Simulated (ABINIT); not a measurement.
# TiP (F-43m) in ABINIT: convergence with tolvrs

Aim: find how far tolvrs must go before the results for TiP settle, at BLYP. This setting moves, with any that are tied to it; all else stays.

All numbers are computed with ABINIT 10.8.3 (patched build); they aren't measurements. Logs are shortened: lines on timing, memory, paths and dates and some standing lists are left out, and cuts for length are marked. The log counts tension as positive stress, the text compression.

### Step 1. The structure

The structure is cubic, space group F-43m (No. 216). Conventional cell: a = 5.551 Å, b = 5.551 Å, c = 5.551 Å, α = 90.00°, β = 90.00°, γ = 90.00°. Ti (site symmetry -43m) has 4 P at 2.40 Å as nearest neighbours. P (site symmetry -43m) is surrounded by 4 Ti at 2.40 Å.

The cell was built by a generator and needn't be a form met in nature.

### Step 2. With tolvrs 0.01

Input file run.abi:

```
# Pseudopotentials
pp_dirpath "./"
pseudos "Ti.GGA_PBE-JTH.xml, P.GGA_PBE-JTH.xml"

# Structure
acell 3.9248668997 3.9248668997 3.9248668997 Angstrom
rprim
     0.0000000000     0.7071067812     0.7071067812
     0.7071067812     0.0000000000     0.7071067812
     0.7071067812     0.7071067812     0.0000000000
ntypat 2
znucl 22 15
natom 2
typat 1 2
xred
     0.5000000000     0.5000000000     0.5000000000
     0.2500000000     0.2500000000     0.2500000000

# Plane-wave basis
ecut 20.0
pawecutdg 40.0
pawxcdev 0

# k points
kptopt 1
ngkpt 8 8 8
nshiftk 1
shiftk 0.0 0.0 0.0

# Exchange and correlation
ixc -106131

# Bands and occupations
nband 13
occopt 4
tsmear 0.00367493

# SCF cycle
nstep 100
tolvrs 0.01

# Output
iomode 3
prtwf 0
prtden 0
prteig 0
prtebands 0
```

Potentials or basis: JTH PAW PBE v2.0.

Command:

```
$ abinit run.abi > log 2>&1
```

Run time: 21 s. Hardware: 1 thread of AMD EPYC, shared host; peak memory 0.11 GiB.

The run converged. Its results:

- Free energy: -1777.2044 eV
- Pressure: 6.5 GPa
- Band gap on the k mesh: none (metal or under the smearing width)
- Valence electrons inside the program's atomic spheres: Ti 10.17; P 1.66

### Step 3. With tolvrs 0.001

run.abi, as its differences from that of step 2:

```diff
@@ -39,3 +39,3 @@
 nstep 100
-tolvrs 0.01
+tolvrs 0.001
```

Potentials or basis: JTH PAW PBE v2.0.

Command:

```
$ abinit run.abi > log 2>&1
```

It took 24 s on 1 thread of AMD EPYC, shared host; peak memory 0.12 GiB.

The run converged. Its results:

| Property | Result |
| --- | --- |
| Free energy | -1777.2046 eV |
| Pressure | 5.0 GPa |
| Band gap on the k mesh | none (metal or under the smearing width) |
| Valence electrons inside the program's atomic spheres | Ti 10.17; P 1.66 |

### Step 4. With tolvrs 0.0001

run.abi, as its differences from that of step 3:

```diff
@@ -39,3 +39,3 @@
 nstep 100
-tolvrs 0.001
+tolvrs 0.0001
```

Command:

```
$ abinit run.abi > log 2>&1
```

Run time: 26 s. Hardware: 1 thread of AMD EPYC, shared host; peak memory 0.12 GiB.

The run converged. Its results:

```yaml
Free_energy: -1777.2046 eV
Pressure: 3.7 GPa
Band_gap_on_the_k_mesh: none (metal or under the smearing width)
Valence_electrons_inside_the_program's_atomic_spheres: Ti 10.18; P 1.66
```

### Step 5. With tolvrs 1e-05

run.abi, as its differences from that of step 4:

```diff
@@ -39,3 +39,3 @@
 nstep 100
-tolvrs 0.0001
+tolvrs 1.0e-5
```

Command:

```
$ abinit run.abi > log 2>&1
```

Wall time 29 s (1 thread of AMD EPYC, shared host); peak memory 0.12 GiB.

It converged, with:

```yaml
Free_energy: -1777.2046 eV
Pressure: 3.7 GPa
Band_gap_on_the_k_mesh: none (metal or under the smearing width)
Valence_electrons_inside_the_program's_atomic_spheres: Ti 10.18; P 1.66
```

### Step 6. With tolvrs 1e-06

run.abi, as its differences from that of step 5:

```diff
@@ -39,3 +39,3 @@
 nstep 100
-tolvrs 1.0e-5
+tolvrs 1.0e-6
```

Potentials or basis: JTH PAW PBE v2.0.

Command:

```
$ abinit run.abi > log 2>&1
```

It took 30 s on 1 thread of AMD EPYC, shared host; peak memory 0.11 GiB.

The run converged. Its results:

* Free energy: -1777.2046 eV
* Pressure: 3.8 GPa
* Band gap on the k mesh: none (metal or under the smearing width)
* Valence electrons inside the program's atomic spheres: Ti 10.18; P 1.66

### Step 7. With tolvrs 1e-08

run.abi, as its differences from that of step 6:

```diff
@@ -39,3 +39,3 @@
 nstep 100
-tolvrs 1.0e-6
+tolvrs 1.0e-8
```

Command:

```
$ abinit run.abi > log 2>&1
```

It took 33 s on 1 thread of AMD EPYC, shared host; peak memory 0.12 GiB.

Results (log left out):

```
Free energy                                           : -1777.2046 eV
Pressure                                              : 3.8 GPa
Band gap on the k mesh                                : none (metal or under the smearing width)
Valence electrons inside the program's atomic spheres : Ti 10.18; P 1.66
```

### Step 8. With tolvrs 1e-10

run.abi, as its differences from that of step 7:

```diff
@@ -39,3 +39,3 @@
 nstep 100
-tolvrs 1.0e-8
+tolvrs 1.0e-10
```

Command:

```
$ abinit run.abi > log 2>&1
```

It took 38 s on 1 thread of AMD EPYC, shared host; peak memory 0.11 GiB.

Results (log left out):

```yaml
Free_energy: -1777.2046 eV
Pressure: 3.8 GPa
Band_gap_on_the_k_mesh: none (metal or under the smearing width)
Valence_electrons_inside_the_program's_atomic_spheres: Ti 10.18; P 1.66
```

### Step 9. With tolvrs 1e-13

run.abi, as its differences from that of step 8:

```diff
@@ -39,3 +39,3 @@
 nstep 100
-tolvrs 1.0e-10
+tolvrs 1.0e-13
```

Potentials or basis: JTH PAW PBE v2.0.

Command:

```
$ abinit run.abi > log 2>&1
```

run.abo:

```text
.Version 10.8.3 of ABINIT
 Symmetries : space group F-4 3 m (#216); Bravais cF (face-center cubic)
================================================================================
 Values of the parameters that define the memory need of the present run
     intxc =       0    ionmov =       0      iscf =      17    lmnmax =      18
     lnmax =       6     mgfft =      30  mpssoang =       3    mqgrid =    3001
     natom =       2  nloc_mem =       2    nspden =       1   nspinor =       1
    nsppol =       1      nsym =      24    n1xccc =       1    ntypat =       2
    occopt =       4   xclevel =       2
       mpw =        1249          nfft =       27000          nkpt =          29
 PAW method is used; the additional fine FFT grid is defined by:
   mgfftf=        45    nfftf =     91125
================================================================================
================================================================================

--------------------------------------------------------------------------------
------------- Echo of variables that govern the present computation ------------
--------------------------------------------------------------------------------
 -outvars: echo values of preprocessed input variables --------
            acell      7.4169235211E+00  7.4169235211E+00  7.4169235211E+00 Bohr
              amu      4.78800000E+01  3.09737620E+01
             ecut      2.00000000E+01 Hartree
              ixc     -106131
         kptrlatt        8    0    0      0    8    0      0    0    8
          kptrlen      5.93353882E+01
            natom           2
            nband          13
            ngfft          30      30      30
          ngfftdg          45      45      45
             nkpt          29
            nstep         100
             nsym          24
           ntypat           2
           occopt           4
        pawecutdg      4.00000000E+01 Hartree
         pawxcdev           0
[... 180 lines left out ...]
hartree             :  1.74240243323280E+01
xc                  : -5.39575936156190E+00
Ewald energy        : -4.15227644893969E+01
psp_core            :  1.52847432287591E+00
local_psp           : -4.93197690492739E+01
PAW spherical_terms :  1.67202579184283E+00
internal            : -6.53110097408982E+01
'-kT*entropy'       : -5.29541601680306E-05
total_energy        : -6.53110626950584E+01
total_energy_eV     : -1.77720455313072E+03
...

--- !EnergyTermsDC
iteration_state     : {dtset: 1, }
comment             : '"Double-counting" decomposition of free energy'
band_energy         : -9.21865024808324E+00
Ewald energy        : -4.15227644893969E+01
psp_core            :  1.52847432287591E+00
xc_dc               : -1.69590158334261E+01
PAW spherical_terms :  8.60946480455445E-01
internal            : -6.53110097675748E+01
'-kT*entropy'       : -5.29541601680306E-05
total_energy_dc     : -6.53110627217350E+01
total_energy_dc_eV  : -1.77720455385662E+03
...

--- !EnergyTermsWithPAWCore
iteration_state     : {dtset: 1, }
comment             : 'Components of total free energy, including PAW core contributions'
Total energy        : -1.19633468515648E+03
Total energy DC     : -1.19633468518316E+03
Total energy (eV)   : -3.25539251972571E+04
Total energy DC (eV): -3.25539251979830E+04
...

 Cartesian components of stress tensor (hartree/bohr^3)
  sigma(1 1)= -1.27832311E-04  sigma(3 2)=  0.00000000E+00
  sigma(2 2)= -1.27832311E-04  sigma(3 1)=  0.00000000E+00
  sigma(3 3)= -1.27832311E-04  sigma(2 1)=  0.00000000E+00

-Cartesian components of stress tensor (GPa)         [Pressure=  3.7610E+00 GPa]
- sigma(1 1)= -3.76095642E+00  sigma(3 2)=  0.00000000E+00
- sigma(2 2)= -3.76095642E+00  sigma(3 1)=  0.00000000E+00
- sigma(3 3)= -3.76095642E+00  sigma(2 1)=  0.00000000E+00

== END DATASET(S) ==============================================================
================================================================================

 -outvars: echo values of variables after computation  --------
            acell      7.4169235211E+00  7.4169235211E+00  7.4169235211E+00 Bohr
           etotal     -6.5311062722E+01
            fcart     -0.0000000000E+00 -0.0000000000E+00 -0.0000000000E+00
                      -0.0000000000E+00 -0.0000000000E+00 -0.0000000000E+00
            rprim      0.0000000000E+00  7.0710678120E-01  7.0710678120E-01
                       7.0710678120E-01  0.0000000000E+00  7.0710678120E-01
                       7.0710678120E-01  7.0710678120E-01  0.0000000000E+00
           strten     -1.2783231054E-04 -1.2783231054E-04 -1.2783231054E-04
                       0.0000000000E+00  0.0000000000E+00  0.0000000000E+00
           xangst      2.7753000001E+00  2.7753000001E+00  2.7753000001E+00
                       1.3876500000E+00  1.3876500000E+00  1.3876500000E+00
             xred      5.0000000000E-01  5.0000000000E-01  5.0000000000E-01
                       2.5000000000E-01  2.5000000000E-01  2.5000000000E-01
 Calculation completed.
```

Run time: 49 s. Hardware: 1 thread of AMD EPYC, shared host; peak memory 0.12 GiB.

Results:

```
Free energy                                           : -1777.2046 eV
Pressure                                              : 3.8 GPa
Band gap on the k mesh                                : none (metal or under the smearing width)
Valence electrons inside the program's atomic spheres : Ti 10.18; P 1.66
```

### Step 10. Summary

```csv
tolvrs,energy less the tightest run (meV/atom),pressure (GPa),SCF cycles,CPU time (s),peak memory (GiB)
0.01,0.10,6.52,6,21,0.11
0.001,-0.01,4.99,7,24,0.12
0.0001,0.00,3.68,8,26,0.12
1e-05,0.00,3.67,9,29,0.12
1e-06,0.00,3.76,10,30,0.11
1e-08,0.00,3.76,11,33,0.12
1e-10,0.00,3.76,13,38,0.11
1e-13,0.00,3.76,16,49,0.12
```

Against the tightest run, the energy stays within 1 meV/atom from 0.01 on; the pressure stays within 0.1 GPa from 0.0001 on. The tightest run that finished is the yardstick and may itself not be fully converged.

Caveats: the PAW data sets were made with another functional, which shifts forces and pressure a little.
